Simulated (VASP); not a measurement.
A run of VASP 6.6.1 is set up as follows.

The input INCAR:

```
ALGO = Fast
EDIFF = 1E-7
ENCUT = 520
GGA = PE
ISIF = 2
ISMEAR = -1
LASPH = T
LCHARG = T
LELF = T
LREAL = F
LVHAR = T
LWAVE = F
NBANDS = 20
NELM = 100
PREC = Accurate
SIGMA = 0.02
```

The input KPOINTS:

```
k-points
0
Gamma
  10 10 10
```

POSCAR

```
MoSe2
1.0
    1.6192533149      0.9348763372      6.5331238605
   -1.6192533149      0.9348763372      6.5331238605
    0.0000000000     -1.8697526745      6.5331238605
Mo Se
1 2
Direct
   -0.0000262881     -0.0000262881     -0.0000262881
    0.4189844388      0.4189844388      0.4189844388
    0.2477085162      0.2477085162      0.2477085162
```

Potentials or basis: VASP PAW PBE potentials, release 64 (Mo_sv, Se).

Run with:

```console
$ cat potpaw_PBE.64/Mo_sv/POTCAR potpaw_PBE.64/Se/POTCAR > POTCAR
$ mpirun -np 1 vasp_std > vasp.out
```

(1) What does it give for the pressure?

(2) What does it give for the band gap on the k mesh?

## Answers

(1) 6.6 GPa.

(2) 0.95 eV, indirect (least direct gap 1.77 eV).

Time and hardware: the PBE single point behind this (3 atoms in its input) took 7.4 min (wall time) on one MPI rank of Intel Xeon Platinum 8488C (Sapphire Rapids). The host was shared, so the time is rough.
